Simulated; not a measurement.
Screening candidate structures of Hf3H4

Level of theory: DFT PBE, scalar-relativistic, plane waves, PAW. The screen uses 420 eV, coarse Γ-centred meshes (up to 0.6 Å⁻¹ on the start cell), Gaussian smearing of 0.2 eV, tolerances of 0.08 eV/Å and 0.8 GPa and 16 steps at most, with the symmetry of each start kept. No spin polarisation. Energies are free energies per atom, good to about 0.1 eV/atom between metallic cells, end volumes are rough, and groups of ends are read at 0.1 Å.

The candidates are structure types from databases with the species swapped, cells proposed by chemical analogy and random cells on Wyckoff sites, with guessed sizes.

```
 #                     made from                    sites  V start (Å³/atom)
 1   proposed by analogy (I-43d)            Hf 12a; H 16c               11.0
 2            Ti4H3 cell (P-42m)      Hf 1a, 1c, 1d; H 4n               12.5
 3    proposed by analogy (Immm)          Hf 4i, 2a; H 8l               11.1
 4           random sites (P6mm)      Hf 1a, 2b; H 2b, 2b               15.7
 5   proposed by analogy (P-3m1)      Hf 2d, 1a; H 2d, 2c               11.1
 6         random sites (P6/mmm)      Hf 3f; H 2c, 1a, 1b               15.7
 7         random sites (I4/mmm)          Hf 4e, 2b; H 8h               13.1
 8   proposed by analogy (P-3m1)      Hf 2d, 1a; H 2d, 2d               11.1
 9          random sites (Pm-3m)          Hf 3c; H 3d, 1b               15.4
10         random sites (P6/mmm)          Hf 3g; H 3f, 1b               15.0
11           random sites (P3m1)  Hf 1b, 1a, 1a; H 3d, 1c               13.8
12          random sites (F-43m)     Hf 4a, 4d, 4c; H 16e               15.3
13          random sites (Im-3m)              Hf 6b; H 8c               13.4
14          random sites (P-62m)              Hf 3g; H 4h               13.5
15             Al4C3 cell (R-3m)      Hf 6c, 3a; H 6c, 6c               10.4
16          random sites (Pm-3m)          Hf 3c; H 1a, 3d               13.0
17           random sites (Cmmm)  Hf 4f, 2c; H 2b, 2d, 4i               14.6
18         random sites (I4/mmm)          Hf 2a, 4c; H 8g               13.3
19         random sites (P6/mmm)          Hf 2e, 1b; H 4h               15.4
20          random sites (F-43m)     Hf 4c, 4b, 4d; H 16e               13.6
21         random sites (P6/mmm)      Hf 2d, 1a; H 2e, 2c               13.1
22         random sites (P4/mmm)  Hf 1b, 1c, 1a; H 2f, 2e               13.0
23          random sites (F-43m)     Hf 4a, 4c, 4b; H 16e               14.5
24           Sn3As4 cell (P-43m)              Hf 3d; H 4e               14.1
25           random sites (Cmmm)      Hf 4e, 2d; H 4j, 4g               15.5
26           random sites (P3m1)          Hf 3d; H 3d, 1a               14.2
27         random sites (I4/mmm)          Hf 4c, 2a; H 8j               13.4
28           random sites (R-3m)      Hf 9d; H 6c, 3b, 3a               14.5
29  proposed by analogy (I4/mmm)          Hf 2a, 4e; H 8g               11.1
30         random sites (P4/mmm)          Hf 2g, 1b; H 4o               12.6
31             Zr3S4 cell (Cmmm)      Hf 4f, 2a; H 4h, 4i               12.2
32           random sites (Immm)          Hf 4h, 2b; H 8l               13.0
33           random sites (Pmmm)          Hf 2t, 1a; H 4v               13.5
34           random sites (C2/m)          Hf 4g, 2d; H 8j               15.9
```

Question: What does the screen give?

Answer: The lowest end has space group Immm (No. 71) and 11.0 Å³/atom; only candidate 3 reaches it. The lowest start before relaxing, candidate 8, ends close behind. 5 other ends lie within 0.1 eV/atom of it, so the top isn't resolved yet.

```csv
#,E start (eV/atom),E end (eV/atom),end group,V end (Å³/atom),finished,same end as
3,0.02,0.00,Immm,11.0,yes,-
5,0.05,0.01,P-3m1,11.0,yes,-
29,0.05,0.01,I4/mmm,11.0,yes,-
8,0.02,0.02,P-3m1,11.1,yes,-
15,0.21,0.06,R-3m,11.0,yes,-
32,2.84,0.07,Immm,10.6,stopped early,-
31,0.35,0.32,Cmmm,12.2,yes,-
25,1.17,0.33,Cmmm,12.2,yes,31
9,0.58,0.34,Pm-3m,11.9,yes,-
1,0.44,0.36,I-43d,12.5,yes,-
19,1.64,0.39,P6/mmm,12.3,yes,-
34,0.85,0.45,C2/m,12.2,yes,-
7,6.27,0.47,I4/mmm,12.8,yes,-
24,0.50,0.47,P-43m,12.7,yes,-
33,1.07,0.51,Pmmm,13.6,yes,-
11,1.75,0.55,P3m1,12.0,yes,-
14,1.11,0.61,P-62m,14.0,yes,-
16,0.69,0.64,Pm-3m,11.6,yes,-
2,1.16,0.73,P-42m,13.9,yes,-
28,1.30,0.73,R-3m,12.3,yes,-
13,0.79,0.75,Im-3m,12.0,yes,-
22,0.80,0.78,P4/mmm,14.2,yes,-
17,1.27,0.96,Cmmm,14.3,yes,-
23,1.31,0.97,F-43m,12.1,yes,-
20,1.08,0.97,F-43m,12.1,yes,23
26,4.35,0.98,P3m1,13.1,stopped early,-
21,1.64,1.10,P6/mmm,11.7,yes,-
10,2.16,1.11,P6/mmm,15.7,yes,-
12,1.52,1.12,F-43m,18.1,yes,-
4,1.23,1.12,P6mm,14.3,yes,-
6,2.12,1.24,P6/mmm,14.6,yes,-
30,1.47,1.24,P4/mmm,14.8,yes,-
27,1.34,1.33,I4/mmm,12.9,yes,-
18,2.60,1.63,I4/mmm,20.9,yes,-
```

Energies count from the lowest end; groups are read at 0.1 Å. Cells stopped early, at the step cap or the time limit, are upper bounds. Ends are matched loosely, so a merged end can be a slightly distorted copy, and ends listed apart can be strained forms of one structure.

These runs have no spin–orbit coupling, which can matter for Hf. With hydrogen, zero-point motion can shift such differences by 10 meV/atom or more. The runs shown took about 35 CPU minutes on Arm Neoverse V1, a shared host. Some types were kept out of the candidates beforehand, so the set may lack a known form.
